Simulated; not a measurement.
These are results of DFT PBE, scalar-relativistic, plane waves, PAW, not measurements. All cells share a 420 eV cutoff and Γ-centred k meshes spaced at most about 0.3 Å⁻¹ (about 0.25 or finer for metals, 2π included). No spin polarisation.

These are static total energies at zero pressure.

Question: Which of these relaxed structures of Li₂Si₂Au₃ is the lowest in energy?
A.

Space group P-4m2 (No. 115). a = 4.306 Å, b = 4.306 Å, c = 6.204 Å, α = 90.00°, β = 90.00°, γ = 90.00°
```json
{"atom": "Li", "site": "2g", "symmetry": "2mm.", "x": "0.5000", "y": "0.0000", "z": "0.7715"}
{"atom": "Si", "site": "2g", "symmetry": "2mm.", "x": "0.0000", "y": "0.5000", "z": "0.7555"}
{"atom": "Au", "site": "1c", "symmetry": "-4m2", "x": "0.5000", "y": "0.5000", "z": "0.5000"}
{"atom": "Au", "site": "1b", "symmetry": "-4m2", "x": "0.5000", "y": "0.5000", "z": "0.0000"}
{"atom": "Au", "site": "1d", "symmetry": "-4m2", "x": "0.0000", "y": "0.0000", "z": "0.5000"}
```

B.

Space group C2/m (No. 12). a = 10.301 Å, b = 4.314 Å, c = 5.913 Å, α = 90.00°, β = 109.72°, γ = 90.00°
| atom | site | symmetry | x | y | z |
| --- | --- | --- | --- | --- | --- |
| Li | 4i | m | 0.6174 | 0.0000 | 0.8241 |
| Si | 4i | m | 0.5996 | 0.5000 | 0.1738 |
| Au | 4i | m | 0.7985 | 0.5000 | 0.6806 |
| Au | 2c | 2/m | 0.0000 | 0.0000 | 0.5000 |

C.

Space group I4/mmm (No. 139). a = 4.197 Å, b = 4.197 Å, c = 15.394 Å, α = 90.00°, β = 90.00°, γ = 90.00°
| atom | site | symmetry | x | y | z |
| --- | --- | --- | --- | --- | --- |
| Li | 4e | 4mm | 0.5000 | 0.5000 | 0.1134 |
| Si | 4e | 4mm | 0.0000 | 0.0000 | 0.1550 |
| Au | 4d | -4m2 | 0.0000 | 0.5000 | 0.2500 |
| Au | 2a | 4/mmm | 0.0000 | 0.0000 | 0.0000 |

D.

Space group P2/m (No. 10). a = 5.173 Å, b = 4.175 Å, c = 5.528 Å, α = 90.00°, β = 105.39°, γ = 90.00°
```tsv
atom	site	symmetry	x	y	z
Li	1d	2/m	0.5000	0.0000	0.0000
Li	1g	2/m	0.5000	0.0000	0.5000
Si	2n	m	0.7560	0.5000	0.3000
Au	2n	m	0.2486	0.5000	0.1770
Au	1c	2/m	0.0000	0.0000	0.5000
```

Answer: B. The next of these, D, lies 35 meV/atom higher. Counting Au or Li atoms around Si (for each partner element, those within 1.25 times its shortest distance or 1.15 times the sum of covalent radii, where it is the nearest in units of that sum or under 1.3; a plus sign parts groups by distance over the sum of covalent radii): B has Si 3+6; D has Si 10; A has Si 6+6; C has Si 5+4+1. B holds Si–Si pairs (shortest 2.36 Å) (bonds between like non-metal atoms; other contacts aren't counted). All come from invented guesses.

The k mesh leaves some 4 meV/atom of noise in the energy of each metallic cell. Spin–orbit coupling, which can matter for Au, is left out. Cells relaxed within their symmetry can be saddle points. Some types were kept out of the candidates beforehand, so the set may lack a known form.
